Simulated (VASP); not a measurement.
# ZrN in VASP: single point with PBE

Aim: the single point of ZrN with PBE.

Program: VASP 6.6.1. These are calculated values, not measurements. Logs are shortened: lines on timing, memory, paths and dates and some standing lists are left out, and cuts for length are marked.

## (1) The structure

The cell holds a slab with vacuum, 12 atoms: a = 3.249 Å, b = 3.249 Å, c = 25.488 Å, α = 90.00°, β = 90.00°, γ = 90.00°.

The cell was built by a generator and needn't be a form met in nature.

## (2) Single point, PBE

Input file INCAR:

```
SYSTEM = ZrN
PREC = Accurate ; ENCUT = 520
EDIFF = 1E-6 ; ISMEAR = 1
SIGMA = 0.1 ; LREAL = .False.
LASPH = .True. ; NELM = 100
ALGO = Fast ; ISIF = 2
LWAVE = .False. ; LCHARG = .True.
LDIPOL = .True. ; IDIPOL = 3
DIPOL = 0.5 0.5 0.500 ; GGA = PE
LELF = .True. ; LVHAR = .True.
LVACPOTAV = .True. ; NBANDS = 63
```

Input file KPOINTS:

```
regular mesh
0
Gamma
  12 12 1
  0 0 0
```

Input file POSCAR:

```
ZrN
1.0
    3.2492474845      0.0000000000      0.0000000000
    0.0000000000      3.2492474845      0.0000000000
    0.0000000000      0.0000000000     25.4878247293
Zr N
6 6
Direct
    0.0000000000      0.0000000000      0.2797885499
    0.5000000000      0.5000000000      0.3659167866
    0.0000000000      0.0000000000      0.4534376866
    0.5000000000      0.5000000000      0.5465623149
    0.0000000000      0.0000000000      0.6340832156
    0.5000000000      0.5000000000      0.7202114493
    0.5000000000      0.5000000000      0.2724158978
    0.0000000000      0.0000000000      0.3638849787
    0.5000000000      0.5000000000      0.4568594241
    0.0000000000      0.0000000000      0.5431405789
    0.5000000000      0.5000000000      0.6361150196
    0.0000000000      0.0000000000      0.7275840979
```

Potentials or basis: VASP PAW PBE potentials, release 64 (Zr_sv, N).

The run is started by

```sh
> cat potpaw_PBE.64/Zr_sv/POTCAR potpaw_PBE.64/N/POTCAR > POTCAR
> mpirun -np 1 vasp_std > vasp.out
```

OUTCAR:

```text
SYSTEM = ZrN
   PREC = Accurate
   ENCUT = 520
   EDIFF = 1E-6
   ISMEAR = 1
   LREAL = .False.
   LASPH = .True.
   NELM = 100
   ISIF = 2
   GGA = PE

 ion  position               nearest neighbor table
   1  0.000  0.000  0.280-   8 2.14   7 2.31   7 2.31   7 2.31   7 2.31   2 3.18   2 3.18   2 3.18
                             2 3.18
   2  0.500  0.500  0.366-   8 2.30   8 2.30   8 2.30   8 2.30   9 2.32   7 2.38   1 3.18   1 3.18
                             1 3.18   1 3.18   3 3.20   3 3.20   3 3.20   3 3.20
   3  0.000  0.000  0.453-   8 2.28  10 2.29   9 2.30   9 2.30   9 2.30   9 2.30   2 3.20   2 3.20
                             2 3.20   2 3.20   4 3.30   4 3.30   4 3.30   4 3.30
   4  0.500  0.500  0.547-  11 2.28   9 2.29  10 2.30  10 2.30  10 2.30  10 2.30   5 3.20   5 3.20
                             5 3.20   5 3.20   3 3.30   3 3.30   3 3.30   3 3.30
   5  0.000  0.000  0.634-  11 2.30  11 2.30  11 2.30  11 2.30  10 2.32  12 2.38   6 3.18   6 3.18
                             6 3.18   6 3.18   4 3.20   4 3.20   4 3.20   4 3.20
   6  0.500  0.500  0.720-  11 2.14  12 2.31  12 2.31  12 2.31  12 2.31   5 3.18   5 3.18   5 3.18
                             5 3.18
   7  0.500  0.500  0.272-   1 2.31   1 2.31   1 2.31   1 2.31   2 2.38
   8  0.000  0.000  0.364-   1 2.14   3 2.28   2 2.30   2 2.30   2 2.30   2 2.30
   9  0.500  0.500  0.457-   4 2.29   3 2.30   3 2.30   3 2.30   3 2.30   2 2.32
  10  0.000  0.000  0.543-   3 2.29   4 2.30   4 2.30   4 2.30   4 2.30   5 2.32
  11  0.500  0.500  0.636-   6 2.14   4 2.28   5 2.30   5 2.30   5 2.30   5 2.30
  12  0.000  0.000  0.728-   6 2.31   6 2.31   6 2.31   6 2.31   5 2.38

  LATTYP: Found a simple tetragonal cell.
 ALAT       =     3.2492474845
 C/A-ratio  =     7.8442238860

  Lattice vectors:

 A1 = (   3.2492474845,   0.0000000000,   0.0000000000)
 A2 = (   0.0000000000,   3.2492474845,   0.0000000000)
 A3 = (   0.0000000000,   0.0000000000,  25.4878247293)

Analysis of symmetry for initial positions (statically):
=====================================================================
 Subroutine PRICEL returns:
 Original cell was already a primitive cell.

 Routine SETGRP: Setting up the symmetry group for a
 simple tetragonal supercell.

 Subroutine GETGRP returns: Found 16 space group operations
 (whereof  8 operations were pure point group operations)
 out of a pool of 16 trial point group operations.

The static configuration has the point symmetry C_4v.
 The point group associated with its full space group is D_4h.

Analysis of symmetry for dynamics (positions and initial velocities):
=====================================================================
 Subroutine PRICEL returns:
 Original cell was already a primitive cell.

 Routine SETGRP: Setting up the symmetry group for a
 simple tetragonal supercell.

 Subroutine GETGRP returns: Found 16 space group operations
 (whereof  8 operations were pure point group operations)
 out of a pool of 16 trial point group operations.

The dynamic configuration has the point symmetry C_4v.
 The point group associated with its full space group is D_4h.

 Subroutine INISYM returns: Found 16 space group operations
 (whereof  8 operations are pure point group operations),
 and found     1 'primitive' translations

----------------------------------------------------------------------------------------

                                     Primitive cell

  volume of cell :     269.0905

  direct lattice vectors                    reciprocal lattice vectors
     3.249247485  0.000000000  0.000000000     0.307763568  0.000000000  0.000000000
     0.000000000  3.249247485  0.000000000     0.000000000  0.307763568  0.000000000
     0.000000000  0.000000000 25.487824729     0.000000000  0.000000000  0.039234419

  length of vectors
     3.249247485  3.249247485 25.487824729     0.307763568  0.307763568  0.039234419

  position of ions in fractional coordinates (direct lattice)
     0.000000000  0.000000000  0.279788550
     0.500000000  0.500000000  0.365916787
     0.000000000  0.000000000  0.453437687
     0.500000000  0.500000000  0.546562315
     0.000000000  0.000000000  0.634083216
     0.500000000  0.500000000  0.720211449
     0.500000000  0.500000000  0.272415898
     0.000000000  0.000000000  0.363884979
     0.500000000  0.500000000  0.456859424
     0.000000000  0.000000000  0.543140579
     0.500000000  0.500000000  0.636115020
     0.000000000  0.000000000  0.727584098

  ion indices of the primitive-cell ions
   primitive index   ion index
                 1           1
                 2           2
                 3           3
                 4           4
                 5           5
                 6           6
                 7           7
                 8           8
                 9           9
                10          10
                11          11
                12          12

----------------------------------------------------------------------------------------

 KPOINTS: regular mesh

Automatic generation of k-mesh.
 Grid dimensions read from file:
 generate k-points for:   12   12    1

 Generating k-lattice:

  Cartesian coordinates                     Fractional coordinates (reciprocal lattice)
     0.025646964  0.000000000  0.000000000     0.083333333  0.000000000  0.000000000
     0.000000000  0.025646964  0.000000000     0.000000000  0.083333333  0.000000000
     0.000000000  0.000000000  0.039234419     0.000000000  0.000000000  1.000000000

  Length of vectors
     0.025646964  0.025646964  0.039234419

  Shift w.r.t. Gamma in fractional coordinates (k-lattice)
     0.000000000  0.000000000  0.000000000

 Subroutine IBZKPT returns following result:
 ===========================================

 Found     28 irreducible k-points:

 Following reciprocal coordinates:
            Coordinates               Weight
  0.000000  0.000000  0.000000      1.000000
  0.083333  0.000000  0.000000      4.000000
  0.166667  0.000000  0.000000      4.000000
  0.250000  0.000000  0.000000      4.000000
  0.333333  0.000000  0.000000      4.000000
  0.416667  0.000000  0.000000      4.000000
[... 16 lines left out ...]
  0.333333  0.333333  0.000000      4.000000
  0.416667  0.333333  0.000000      8.000000
 [... further k-points ...]
   k-points           NKPTS =     28   k-points in BZ     NKDIM =     28   number of bands    NBANDS=     63
   number of dos      NEDOS =    301   number of ions     NIONS =     12
   total plane-waves  NPLWV = 110592
   dimension x,y,z NGX =    24 NGY =   24 NGZ =  192
   dimension x,y,z NGXF=    48 NGYF=   48 NGZF=  384
   ions per type =               6   6
   NGX,Y,Z   is equivalent  to a cutoff of  12.28, 12.28, 12.52 a.u.
   NGXF,Y,Z  is equivalent  to a cutoff of  24.56, 24.56, 25.05 a.u.
 SYSTEM =  ZrN
   PREC   = accura    normal or accurate (medium, high low for compatibility)
   ISTART =      0    job   : 0-new  1-cont  2-samecut
   ICHARG =      2    charge: 1-file 2-atom 10-const
   ISPIN  =      1    spin polarized calculation?
   LNONCOLLINEAR =      F non collinear calculations
   LSORBIT =      F    spin-orbit coupling
   LASPH  =      T    aspherical Exc in radial PAW
   ENCUT  =  520.0 eV  38.22 Ry    6.18 a.u.   6.04  6.04 47.39*2*pi/ulx,y,z
   NELM   =    100;   NELMIN=  2; NELMDL= -5     # of ELM steps
   EDIFF  = 0.1E-05   stopping-criterion for ELM
   LREAL  =      F    real-space projection
   EDIFFG = 0.1E-04   stopping-criterion for IOM
   NSW    =      0    number of steps for IOM
   IBRION =     -1    ionic relax: 0-MD 1-quasi-New 2-CG
   NFREE  =      0    steps in history (QN), initial steepest desc. (CG)
   ISIF   =      2    stress and relaxation
   ISYM   =      2    0-nonsym 1-usesym 2-fastsym
   POTIM  = 0.5000    time-step for ionic-motion
   TEBEG  =    0.0;   TEEND  =   0.0 temperature during run
   PSTRESS=    0.0 pullay stress
   NELECT =     102.0000    total number of electrons
   NUPDOWN=      -1.0000    fix difference up-down
   EMIN   =  10.00;   EMAX   =-10.00  energy-range for DOS
   EFERMI =   0.00;   METHOD = LEGACY
   ISMEAR =     1;   SIGMA  =   0.10  broadening in eV -4-tet -1-fermi 0-gaus
   EFERMI_NEDOS =   21; number of points for ismear=-14 and -15
   IALGO  =     68    algorithm
   IMIX   =      4    mixing-type and parameters
     AMIX     =   0.40;   BMIX     =  1.00
     AMIX_MAG =   1.60;   BMIX_MAG =  1.00
  volume/ion in A,a.u.               =      22.42       151.33
  Fermi-wavevector in a.u.,A,eV,Ry     =   1.184792  2.238932 19.098934  1.403732
  Thomas-Fermi vector in A             =   2.320999
   LORBIT       =      0    0 simple, 1 ext, 2 COOP (PROOUT), +10 PAW based schemes
   GGA     = PE    functional components
   LHFCALC =     F    Hartree Fock is set to
   AEXX    =    0.0000 exact exchange contribution
   IVDW    =     0    specifies the selected vdW correction
   LEPSILON=     F    determine dielectric tensor
   LRPA    =     F    only Hartree local field effects (RPA)
 non-spin polarized calculation
 RMM-DIIS sequential band-by-band and
 Methfessel and Paxton  Order N= 1 SIGMA  =   0.10
  energy-cutoff  :      520.00
  volume of cell :      269.09
 maximum number of plane-waves:      7312
   NGX = 13   NGY = 13   NGZ = 95

 dipolmoment           0.000000      0.000000      0.000000 electrons x Angstroem

 number of electron     102.0000000 magnetization

 dipolmoment           0.000000      0.000000     -0.000000 electrons x Angstroem

 Free energy of the ion-electron system (eV)
  ---------------------------------------------------
  ext. energy  EPLUGINS =         0.00000000
  ---------------------------------------------------
  free energy    TOTEN  =      -120.45476831 eV

  energy without entropy =     -120.45638748  energy(sigma->0) =     -120.45530803

 E-fermi :   5.4068     XC(G=0):  -7.4033

 val. band max:        5.3940658333   @ k =   0.1667   0.1667   0.0000
 cond. band min:       5.4188718845   @ k =   0.1667   0.0000   0.0000
 fundamental gap:      0.0248060512
 Fermi energy:         5.4067645032

 k-point     1 :       0.0000    0.0000    0.0000
  band No.  band energies     occupation
      1     -44.3214      2.00000
      2     -44.3207      2.00000
      3     -44.2460      2.00000
      4     -44.1773      2.00000
      5     -44.0116      2.00000
      6     -44.0060      2.00000
[... 55 lines left out ...]
     62       7.3094     -0.00000
     63       7.6653      0.00000

 k-point     2 :       0.0833    0.0000    0.0000
  band No.  band energies     occupation
      1     -44.3175      2.00000
      2     -44.3169      2.00000
      3     -44.2413      2.00000
      4     -44.1745      2.00000
      5     -44.0098      2.00000
      6     -44.0047      2.00000
[... 55 lines left out ...]
     62       7.5902      0.00000
     63       7.9537      0.00000

 k-point     3 :       0.1667    0.0000    0.0000
  band No.  band energies     occupation
      1     -44.3068      2.00000
      2     -44.3065      2.00000
      3     -44.2277      2.00000
      4     -44.1669      2.00000
      5     -44.0052      2.00000
      6     -44.0012      2.00000
[... 1375 lines left out ...]
     62       8.7965      0.00000
     63       8.9816      0.00000

 k-point    24 :       0.4167    0.3333    0.0000
  band No.  band energies     occupation
      1     -44.2349      2.00000
      2     -44.2349      2.00000
      3     -44.1266      2.00000
      4     -44.1167      2.00000
      5     -43.9569      2.00000
      6     -43.9569      2.00000
[... 55 lines left out ...]
     62       8.9191      0.00000
     63       9.2920      0.00000

 [... further k-points ...]

------------------------ aborting loop because EDIFF is reached ----------------------------------------

  FORCE on cell =-STRESS in cart. coord.  units (eV):
  Direction    XX          YY          ZZ          XY          YZ          ZX
  --------------------------------------------------------------------------------------
  -------------------------------------------------------------------------------------
  Total       -4.2585590     -4.2585590      0.1191632      0.0000000     -0.0000000      0.0000000
  in kB      -25.3556584    -25.3556584      0.7095033      0.0000000     -0.0000000      0.0000000
  external PRESSURE =     -16.6672712 kB  Pullay stress =       0.0000000 kB

 VOLUME and BASIS-vectors are now :
 -----------------------------------------------------------------------------
  energy-cutoff  :      520.00
  volume of cell :      269.09
      direct lattice vectors                 reciprocal lattice vectors
     3.249247485  0.000000000  0.000000000     0.307763568  0.000000000  0.000000000
     0.000000000  3.249247485  0.000000000     0.000000000  0.307763568  0.000000000
     0.000000000  0.000000000 25.487824729     0.000000000  0.000000000  0.039234419

 POSITION                                       TOTAL-FORCE (eV/Angst)
 -----------------------------------------------------------------------------------
      0.00000      0.00000      7.13120        -0.000000      0.000000     -0.018527
      1.62462      1.62462      9.32642         0.000000      0.000000     -0.002405
      0.00000      0.00000     11.55714         0.000000      0.000000      0.002927
      1.62462      1.62462     13.93068        -0.000000      0.000000     -0.002927
      0.00000      0.00000     16.16140        -0.000000      0.000000      0.002405
      1.62462      1.62462     18.35662         0.000000      0.000000      0.018527
      1.62462      1.62462      6.94329        -0.000000      0.000000     -0.006161
      0.00000      0.00000      9.27464         0.000000      0.000000      0.005335
      1.62462      1.62462     11.64435        -0.000000      0.000000      0.001988
      0.00000      0.00000     13.84347        -0.000000     -0.000000     -0.001988
      1.62462      1.62462     16.21319        -0.000000      0.000000     -0.005335
      0.00000      0.00000     18.54454        -0.000000      0.000000      0.006161
 -----------------------------------------------------------------------------------
    total drift:                                0.000000     -0.000000     -0.000132

  FREE ENERGIE OF THE ION-ELECTRON SYSTEM (eV)
  ---------------------------------------------------
  free  energy   TOTEN  =      -120.4547683051 eV

  energy  without entropy=     -120.4563874814  energy(sigma->0) =     -120.45530803

 vacuum level on the upper side and lower side of the slab         7.686         7.686
```

Wall time 11 min (1 thread of Intel Xeon 6975P-C (Granite Rapids), shared host); peak memory 0.55 GiB.

What came out:

| Quantity | Value |
| --- | --- |
| Free energy | -120.4548 eV |
| Largest force | 0.019 eV/Å |
| Band gap on the k mesh | none (metal or under the smearing width) |
| Work function of the upper face | 2.28 eV |
| Work function of the lower face | 2.28 eV |

Forces in eV/Å, atoms in the order of the input:
```
Zr   0.000  0.000 -0.019
Zr   0.000  0.000 -0.002
Zr   0.000  0.000  0.003
Zr   0.000  0.000 -0.003
Zr   0.000  0.000  0.002
Zr   0.000  0.000  0.019
N    0.000  0.000 -0.006
N    0.000  0.000  0.005
N    0.000  0.000  0.002
N    0.000  0.000 -0.002
N    0.000  0.000 -0.005
N    0.000  0.000  0.006
```
